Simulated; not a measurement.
An input:

```yaml
crystal:
  lattice:
    - [-1.9144977856, 1.9144977856, 1.9144977856]
    - [1.9144977856, -1.9144977856, 1.9144977856]
    - [1.9144977856, 1.9144977856, -1.9144977856]
  atoms:
    - { symbol: Pb, position: [0.0, 0.0, 0.0] }
hamiltonian:
  xc: pbe
  pseudopotentials:
    kind: paw
    paw:
      Pb: "pseudopotentials/Pb.paw"
basis:
  ecutwfc: 420
  fft_grid_basis: typed
kpoints:
  mp_grid: { grid: [13, 13, 13], shift: [0, 0, 0] }
magnetization:
  spin_polarized: false
scf:
  occupations: { method: fermi_dirac, width: 0.1 }
  lower_state_search: "off"
output:
  stress: true
  write_density: true
  write_potential: true
  elf: true
  volumetric_format: npy
```

and its output:

```
Engine: dft, x86_64-unknown-linux-gnu
Pseudopotentials: kind: paw
Pseudopotential: Pb, paw, valence charge 14, recommended cutoff 420 eV (normal) 
Functional definition: PBE
  parameter kappa = 0.804
  parameter beta = 0.06672455060314922
  exchange = pbe_x(kappa = kappa, mu = beta*pi^2/3)
  correlation = pbe_c(beta = beta)
Crystal: 1 atoms, lattice volume = 28.069 Å³
Basis set: ecut = 420 eV, 555 PW (Γ)
Bands: 11, of which v1, the nominal top of the filled ones, is band 7 counted from 1 (6 counted from 0)
Symmetry: 48 space group operations
Space group: Im-3m (ITA 229), of the structure as read, at distance tolerance 3.0e-5 Å
k-points: 84 of 2197
Non-local potential: Pb, projectors of the file, l = 0: 2, l = 1: 2, l = 2: 2, l = 3: 2
PAW form: soft (Blöchl's): semilocal exchange-correlation on the pseudo side does not see the compensation charge
PAW one-centre angular grid: Pb, 590 points (default); XC on 64 Gauss nodes
Initial density: superposition of atomic densities (neutral atoms: chi_scale 0, normalization atom), corrected by the library's trained network
Initial wavefunctions: pseudopotential atomic-orbital guess
Functional: x = pbe(κ = 0.804, μ = 0.2195149727645171), c = pbe(β = 0.06672455060314922)
SCF iter   1: F=—  HF=-11906.313183 eV  |F-HF|=—  |Δ(HF+E_count)|=         —  Δρ=4.20e-4  dr2=2.12e-5  ethr=1.77e-3  ⟨swp⟩=5.7  Hψ=6157  notcnv=0
SCF iter   2: F=—  HF=-11906.312818 eV  |F-HF|=—  |Δ(HF+E_count)|=   3.65e-4  Δρ=3.56e-4  dr2=1.79e-5  ethr=1.51e-7  ⟨swp⟩=3.5  Hψ=2745  notcnv=0
SCF iter   3: F=—  HF=-11906.312824 eV  |F-HF|=—  |Δ(HF+E_count)|=   6.16e-6  Δρ=1.88e-4  dr2=4.48e-6  ethr=1.28e-7  ⟨swp⟩=2.6  Hψ=1543  notcnv=0
SCF iter   4: F=—  HF=-11906.312829 eV  |F-HF|=—  |Δ(HF+E_count)|=   5.40e-6  Δρ=4.41e-5  dr2=4.10e-7  ethr=3.20e-8  ⟨swp⟩=2.0  Hψ=1505  notcnv=0
iter 5 did not close the SCF: its close was put off for the readings that it lacked (scf_convergence_deferred on its scf_iter line)
SCF iter   5: F=-11906.312829 eV  HF=-11906.312829 eV  |F-HF|=7.94e-8  |Δ(HF+E_count)|=   1.12e-7  Δρ=1.56e-5  dr2=6.81e-8  ethr=2.93e-9  ⟨swp⟩=3.0  Hψ=1524  notcnv=0
SCF iter   6: F=-11906.312829 eV  HF=-11906.312829 eV  |F-HF|=2.29e-8  |Δ(HF+E_count)|=   2.79e-8  Δρ=7.87e-6  dr2=1.86e-8  ethr=4.86e-10  ⟨swp⟩=7.0  Hψ=6404  notcnv=0
SCF 1 converged in 6 iterations: F = -11906.312829 eV  dr2 = 1.86e-8
SCF converged after 6 iterations
Free energy (F): -11906.312829 eV
Harris-Foulkes:  -11906.312829 eV  (|F-HF|=2.29e-8)
Internal energy: -11906.295914 eV  (E = F + TS)
E sigma→0 (E₀):  -11906.304372 eV
Entropy (-TS):   -0.016915 eV (-16.915 meV/atom)
Fermi energy:    12.160713 eV
--- Per-component energies (eV) ---
  E_band       = -21.308423
  E_kinetic    = 290.421877
  E_local      = -963.015148  (includes V_loc(G=0)·N_el)
  E_nonlocal   = 349.667209
  E_hartree    = 385.128291
  E_xc         = -221.337538
  E_vxc        = -133.285908  (∫ρ·V_xc dr)
  E_paw        = -10405.931686  (= ΣΔE_a)
  E_vpaw       = -335.347717  (= ΣTr[D̂ρ^β])
  E_aug_tail   = 0.000054  (compensation charges beyond the density's cutoff)
  E_ewald      = -1341.228975
  E_smearing   = -0.016915  (= −TS)
  E_closure    = -0.000000  (closes the sum)
  Σ components = -11906.312829   (vs F -11906.312829, Δ=0.00e0)
--- Stress (GPa, compression-positive) ---
        6.813581      -0.000000      -0.000000
       -0.000000       6.813581      -0.000000
       -0.000000      -0.000000       6.813581
  P = ⅓ Tr σ = 6.8136 GPa (68.136 kbar)
--- Band table (eV; the first three rows and the last of 84) ---
  k-point 0: bands = ["-5.0603", "-5.0603", "-5.0603", "-4.7628", "-4.7628", "-0.1435", "20.5278", "20.5278", "20.5278", "23.3596", "23.3596"]
  k-point 1: bands = ["-5.0666", "-5.0532", "-5.0340", "-4.7698", "-4.7633", "-0.0129", "19.1799", "20.0596", "20.3161", "22.6938", "23.1260"]
  k-point 2: bands = ["-5.0840", "-5.0375", "-4.9604", "-4.7869", "-4.7646", "0.3805", "16.6732", "19.0357", "19.7281", "21.8374", "22.6625"]
  k-point 83: bands = ["-5.1366", "-5.1309", "-4.6325", "-4.6325", "-4.6296", "7.1826", "11.6610", "11.7798", "11.7798", "16.8745", "17.2362"]
```

Launched by

```sh
dft run input.yaml --threads 1 --pin off --max-ram 3584MiB --backend cpu --events-out ev --progress --plain --runs-dir out
```

On 1 thread of Intel(R) Xeon(R) Platinum 8259CL CPU @ 2.50GHz (Skylake/Cascade Lake) (shared host) this took about 4.5 s of wall time and 3.8 s of CPU time.
